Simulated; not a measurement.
# Structure search for BaTa3O2

Level of theory: DFT PBE, scalar-relativistic, plane waves, PAW. Settings: cutoff 420 eV, Γ-centred meshes spaced at most about 0.3 Å⁻¹, and about 0.25 Å⁻¹ or finer for metals (2π included), Gaussian smearing. No spin polarisation.

Energies over the elements count from the elements' standard structures at the same level (O₂ as a molecule), with no fitted energy shifts.

All energies are static (0 K, no zero-point motion). Larger cells and other orderings weren't all tried, so the list isn't exhaustive. Spin–orbit coupling, which can matter for Ta, is left out. In Cmmm, P6/mmm at 20.5 Å³/atom, R-3m, P-4m2, P6/mmm at 16.4 Å³/atom an odd number of electrons in the primitive cell allows no gap without spin; a larger cell or a magnetic state could open one. A magnetic state wasn't ruled out in cells without spin, among them Cmmm, P6/mmm at 20.5 Å³/atom, R-3m, P-4m2, P6/mmm at 16.4 Å³/atom.

Invented guesses were relaxed alike, and ends that match in structure were merged. ΔE counts from the first row. Coordination counts O atoms around Ba and Ta (those within 1.25 times the shortest such distance or 1.15 times the sum of covalent radii, 1.27 where that leaves under three; the shortest distance is added where it exceeds 1.18 times the sum of covalent radii; a slash parts the counts of unlike sites). The ends were matched against large subsets of the Crystallography Open Database and the Materials Project, so a missing match doesn't prove that a structure is unreported.

| # | reached from | type and space group | atoms | Å³/atom | coordination | ΔE (meV/atom) | gap on mesh (eV) | in databases |
| --- | --- | --- | --- | --- | --- | --- | --- | --- |
| 1 | CeGa2Cu3 type (Cmmm) | Cmmm (No. 65) | 6 | 18.3 | Ba 8 from 3.9 Å, Ta 4/4 from 3.6 Å | 0 | 0.00 | no match |
| 2 | random cell | P6/mmm (No. 191) | 6 | 20.5 | Ba 12 from 4.2 Å, Ta 2 | 110 | 0.00 | no match |
| 3 | Zr2V3Fe type (R-3m) | R-3m (No. 166) | 6 | 26.7 | Ba 6 from 3.6 Å, Ta 2 | 245 | 0.00 | no match |
| 4 | Hf2CuSb3 type (P-4m2) | P-4m2 (No. 115) | 6 | 18.2 | Ba 4, Ta 1/4 | 350 | 0.00 | no match |
| 5 | DySi2Rh3 type (P6/mmm) | P6/mmm (No. 191) | 6 | 16.4 | Ba 6, Ta 4 | 533 | 0.00 | no match |

The lowest: Space group Cmmm (No. 65), orthorhombic, a = 5.836 Å, b = 13.057 Å, c = 2.887 Å. Ba is surrounded by 2 Ba at 2.89 Å, 4 Ta at 3.26 Å, 6 Ta at 3.85–4.01 Å and 8 O at 3.86 Å; around Ta on a site of symmetry m2m lie 4 O at 2.19 Å, 4 Ta at 2.89–2.90 Å, 2 Ta at 3.28 Å and 3 Ba at 3.85–4.01 Å; Ta on a site of symmetry mmm has 6 Ta at 2.89–2.90 Å, 4 Ba at 3.26 Å and 4 O at 3.58 Å; around O lie 4 Ta at 2.19 Å, 4 O at 2.89–2.92 Å and 2 Ta at 3.58 Å. Its energy over the elements is −0.60 eV/atom. Whether it is stable depends on the other phases of the system, which aren't compared here. An observed structure of this formula, if there is one, may be missing.

```cif
data_structure
_symmetry_space_group_name_H-M 'P 1'
_symmetry_Int_Tables_number 1
_cell_length_a 7.1509
_cell_length_b 7.1509
_cell_length_c 2.8868
_cell_angle_alpha 90.000
_cell_angle_beta 90.000
_cell_angle_gamma 131.831
_cell_volume 109.99
loop_
_atom_site_label
_atom_site_type_symbol
_atom_site_fract_x
_atom_site_fract_y
_atom_site_fract_z
_atom_site_occupancy
Ba1 Ba 0.50000 0.50000 0.00000 1
Ta1 Ta 0.19252 0.80748 0.00000 1
Ta2 Ta 0.80748 0.19252 0.00000 1
Ta3 Ta 0.00000 0.00000 0.50000 1
O1 O 0.00000 0.50000 0.50000 1
O2 O 0.50000 0.00000 0.50000 1
```

The second: Space group P6/mmm (No. 191), hexagonal, a = 6.879 Å, c = 3.000 Å. Ba has 2 Ba at 3.00 Å and 12 Ta at 3.75 Å; Ta has 2 O at 1.99 Å, 2 Ta at 3.00 Å, 4 Ta at 3.44 Å, 4 O at 3.60 Å and 4 Ba at 3.75 Å; O is surrounded by 3 Ta at 1.99 Å. Counting O atoms around Ba and Ta, the first has Ba 8 from 3.9 Å, Ta 4/4 from 3.6 Å and the second has Ba 12 from 4.2 Å, Ta 2. Cells relaxed within their symmetry can be saddle points. Some types were kept out of the candidates beforehand, so the set may lack a known form.
